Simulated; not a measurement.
LiZr₄N₃: competing structures

Method: DFT PBE, scalar-relativistic, plane waves, PAW. All cells share a 420 eV cutoff and Γ-centred k meshes spaced at most about 0.3 Å⁻¹ (about 0.25 or finer for metals, 2π included). No spin polarisation.

The zero of energy is the elements' standard structures at the same level (N₂ as a molecule); no fitted shifts are applied.

Temperature and zero-point effects are left out. Larger cells and other orderings weren't all tried, so the list isn't exhaustive. For metals, differences of a few meV/atom aren't resolved.

Invented guesses were relaxed alike, and ends that match in structure were merged. ΔE counts from the first row. Coordination counts N atoms around Li and Zr (those within 1.25 times the shortest such distance or 1.15 times the sum of covalent radii; a plus sign parts nearer from farther groups; the shortest distance is added where it is long for a bond; a slash parts the counts of unlike sites).

```tsv
#	reached from	type and space group	atoms	Å³/atom	coordination	ΔE (meV/atom)	gap on mesh (eV)
1	a cell proposed by chemical analogy	R-3m (No. 166)	8	14.9	Li 6 from 4.3 Å, Zr 3/6	0	0.00
2	a cell proposed by chemical analogy	P6_3/mmc (No. 194)	16	15.1	Li 6+6 from 4.4 Å, Zr 3/6	8	0.00
3	CrFe3Sb4 type (P-3m1)	P-3m1 (No. 164)	8	15.0	Li 2 from 3.9 Å, Zr 3/6	56	0.00
4	a cell proposed by chemical analogy	P6_3/mmc (No. 194)	16	15.1	Li 6+6 from 4.3 Å, Zr 3/6	58	0.00
```

The lowest: Space group R-3m (No. 166), trigonal, a = 3.250 Å, c = 38.990 Å. Li is surrounded by 6 Zr at 3.19 Å and 6 Li at 3.25 Å; around Zr on its first site lie 3 N at 2.26 Å, 9 Zr at 3.17–3.25 Å and 3 Li at 3.19 Å; Zr on its second site is surrounded by 6 N at 2.27–2.32 Å and 12 Zr at 3.17–3.31 Å; around N on a site of symmetry 3m lie 6 Zr at 2.26–2.27 Å; around N on a site of symmetry -3m lie 6 Zr at 2.32 Å. Its energy over the elements is −1.24 eV/atom. Whether it is stable depends on the other phases of the system, which aren't compared here. An observed structure of this formula, if there is one, may be missing.

```
Li Zr N
1.0
     1.62505    0.93822   12.99658
    -1.62505    0.93822   12.99658
     0.00000   -1.87644   12.99658
Li Zr N
1 4 3
Direct
  0.00000 0.00000 0.00000
  0.39959 0.39959 0.39959
  0.13168 0.13168 0.13168
  0.86832 0.86832 0.86832
  0.60041 0.60041 0.60041
  0.76537 0.76537 0.76537
  0.50000 0.50000 0.50000
  0.23463 0.23463 0.23463
```

The second: Space group P6_3/mmc (No. 194), hexagonal, a = 3.243 Å, c = 26.440 Å. Li is surrounded by 6 Li at 3.24 Å and 6 Zr at 3.28 Å; Zr on its first site is surrounded by 3 N at 2.26 Å, 9 Zr at 3.17–3.24 Å and 3 Li at 3.28 Å; Zr on its second site is surrounded by 6 N at 2.28–2.32 Å and 12 Zr at 3.17–3.31 Å; N on a site of symmetry 3m has 6 Zr at 2.26–2.28 Å; 1 more site not described. Counting N atoms around Li and Zr, the first has Li 6 from 4.3 Å, Zr 3/6 and the second has Li 6+6 from 4.4 Å, Zr 3/6. Cells relaxed within their symmetry can be saddle points. Some structure types and database cells were kept out of the candidates from the start, so a known form may be missing.
